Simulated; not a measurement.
## Se vacancy in LuSe

Level of theory: PBE, no spin polarisation, scalar-relativistic; plane waves to 420 eV (PAW set soft_2), k-mesh 3×3×3.

The relaxed host crystal (no gap at this level of theory):

```cif
data_structure
_symmetry_space_group_name_H-M 'P 1'
_symmetry_Int_Tables_number 1
_cell_length_a 3.9875
_cell_length_b 3.9875
_cell_length_c 3.9875
_cell_angle_alpha 60.000
_cell_angle_beta 60.000
_cell_angle_gamma 60.000
_cell_volume 44.83
loop_
_atom_site_label
_atom_site_type_symbol
_atom_site_fract_x
_atom_site_fract_y
_atom_site_fract_z
_atom_site_occupancy
Lu1 Lu 0.50000 0.50000 0.50000 1
Se1 Se 0.00000 0.00000 0.00000 1
```

Supercell of 32 atoms, rows of the matrix [[1,1,-3],[-3,1,1],[1,1,1]] times the cell vectors; Se vacancy at (0.000, 0.000, 0.000) in fractions of the cell above. Atoms are relaxed at the host's cell.

Distances from the empty Se site (Å), by shell of the perfect crystal:

| shell | perfect crystal | relaxed, charge 0 |
| --- | --- | --- |
| 6 Lu | 2.82 | 2.47 |

```tsv
charge	gap of the cell on the mesh (eV)
0	0.00
```

Formation energy of the neutral defect: 2.92 eV, taking atoms from and to the elements' standard states (no corrections for gases), so it belongs to those chemical potentials alone.

Relaxed cell at charge 0:

```
LuSe V_Se charge 0
1.0
    -5.6392   -5.6392    5.6392
     5.6392   -5.6392   -5.6392
     5.6392    5.6392    5.6392
Lu Se
16 15
Direct
  0.2500 0.7814 0.5314
  0.0314 0.7814 0.7500
  0.5000 0.5000 0.5000
  0.2500 0.5000 0.7500
  0.0000 0.5000 0.0000
  0.7500 0.7500 0.0000
  0.5000 0.7500 0.2500
  0.0314 0.0000 0.5314
  0.7500 0.2500 0.5000
  0.4686 0.2186 0.7500
  0.2500 0.2186 0.9686
  0.0000 0.2500 0.2500
  0.7500 0.5000 0.2500
  0.7500 0.0000 0.7500
  0.4686 0.0000 0.9686
  0.2500 0.0000 0.2500
  0.9981 0.0000 0.0019
  0.5019 0.7481 0.7500
  0.2500 0.7481 0.0019
  0.9981 0.7481 0.2462
  0.7500 0.0000 0.2500
  0.5019 0.0000 0.4981
  0.9981 0.2519 0.7500
  0.7500 0.5000 0.7500
  0.5019 0.5038 0.0019
  0.2500 0.5000 0.2500
  0.9981 0.4962 0.4981
  0.7462 0.7481 0.4981
  0.7538 0.2519 0.0019
  0.5019 0.2519 0.2538
  0.2500 0.2519 0.4981
```

Caveats: small supercell, so energies and levels can be off by tenths of an eV; the atoms kept the symmetry of the start, so a distorted state could lie lower.

Wall-clock times, where recorded: PBE cell relaxation (2 atoms), 3.1 s; PBE single point (32 atoms), 15 s; PBE relaxation (31 atoms), 2.2 min. They ran on 8 threads of Arm Neoverse V2. Launch command: `dft run input.yaml --threads 8 --pin off --max-ram 14336MiB --backend cpu --events-out ev --progress --plain --runs-dir out`. The times give a sense of scale, and aren't a controlled comparison. The machines were shared, so the times are rough. The program was a development build.
